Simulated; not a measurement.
## Is this InB5 stable against decomposition?

The calculation used DFT PBE, scalar-relativistic, plane waves, PAW. Settings: cutoff 420 eV, Γ-centred meshes spaced at most about 0.3 Å⁻¹, and about 0.25 Å⁻¹ or finer for metals (2π included), Gaussian smearing. No spin polarisation.

The zero of energy is the elements' standard structures at the same level; no fitted shifts are applied.

All energies are static (0 K, no zero-point motion). No dispersion correction is applied, so the spacing and binding between layers, chains or molecules are poorly described.

The competitors are the elements and 2 reference phases of this chemical system (from databases or known types: In3B, InB), relaxed at the same level; other known phases may be missing.

The candidate was reached from: random cell.

```cif
data_structure
_symmetry_space_group_name_H-M 'P6/mmm'
_symmetry_Int_Tables_number 191
_cell_length_a 2.9456
_cell_length_b 2.9456
_cell_length_c 7.9781
_cell_angle_alpha 90.000
_cell_angle_beta 90.000
_cell_angle_gamma 120.000
_cell_volume 59.95
loop_
_atom_site_label
_atom_site_type_symbol
_atom_site_symmetry_multiplicity
_atom_site_Wyckoff_symbol
_atom_site_fract_x
_atom_site_fract_y
_atom_site_fract_z
_atom_site_occupancy
In1 In 1 a 0.00000 0.00000 0.00000 1
B1 B 4 h 0.33333 0.66667 0.33876 1
B2 B 1 b 0.00000 0.00000 0.50000 1
```

Problem. Where does it stand against these competitors?

Solution. Not stable. Its formation energy is 0.731 eV/atom. The lowest competing mixture at this composition is this:

```tsv
phase	space group	source	share of atoms	ΔE_f (eV/atom)
In	-	element	0.1667	-0.0017
B	-	element	0.8333	0.000
```

The lowest database cell of In (-0.0017) lies slightly below the reference, hence the non-zero entry.

The mixture lies at 0.000 eV/atom, and the candidate lies 0.73 eV/atom above it. The candidate matches no cell in the subsets of the Crystallography Open Database and the Materials Project at hand. The margin is far too high for a likely synthesis. It holds B–B nets (shortest 1.70 Å).
